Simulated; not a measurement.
Competing defect configurations in cubic perovskite CaTiO3, charge 0

Calculated with an electronic-structure code (density functional theory, PAW, plane waves); no spin–orbit coupling unless a column names it. Supercell Ca8CuTi7O24, charge 0, a = 7.683 Å, b = 7.683 Å, c = 7.683 Å, α = 90.00°, β = 90.00°, γ = 90.00°, the single k point (¼, ¼, ¼) without its symmetry partners. All starts hold the same atoms, so total energies compare directly. Each was relaxed with PBEsol in a fixed cell; other functionals are single points on PBEsol atoms.

Starts (places in fractions of the cell):
- start 1: Cu started on a Ti site at (0.250, 0.250, 0.250)
- start 2: Cu started on a Ca site and Ca started on a Ti site, 3.33 Å apart on the ideal sites at (0.500, 0.500, 0.500; 0.250, 0.250, 0.250)

Question: Which start is likely to end lowest, and by about how much?

Answer: PBEsol: start 1, by 1.77 eV over the next; r²SCAN: start 1, by 2.11 eV over the next.

```csv
start,PBEsol energy above the lowest (eV),r²SCAN energy above the lowest (eV),"moment (μB; PBEsol, r²SCAN)",nearest atoms at the end (Å)
start 1,0.00,0.00,1.0; 1.0,"O 1.88, O 1.93, O 1.96, O 1.98"
start 2,1.77,2.11,1.0; 1.0,"O 1.84, O 1.85, O 1.88, O 1.88"
```

The functionals agree on the lowest. By r²SCAN the Boltzmann weight of the second against the lowest is about 2e-11 at 1000 K, before site counts and vibrations.

Nearest atoms count from the first placed atom, else from the first vacant site. Each end is a point of small forces, not tested as a minimum, and a lower structure may exist that no start reached. The ideal cubic host may itself distort, and open points of one kind can be equal by symmetry.

Wall-clock times with 40 atoms in the input: r2SCAN single point (2 runs), 38 to 42 s each; PBEsol relaxation (2 runs), 2 to 2.6 min each. They ran on 7 threads of Arm Neoverse V2. Launch command: `dft run in.yaml --threads 7 --pin off --max-ram 13300MiB --runs-dir r --events-out ev --progress --plain`. The times give a sense of scale, and aren't a controlled comparison. The machines were shared, and the program was a development build.
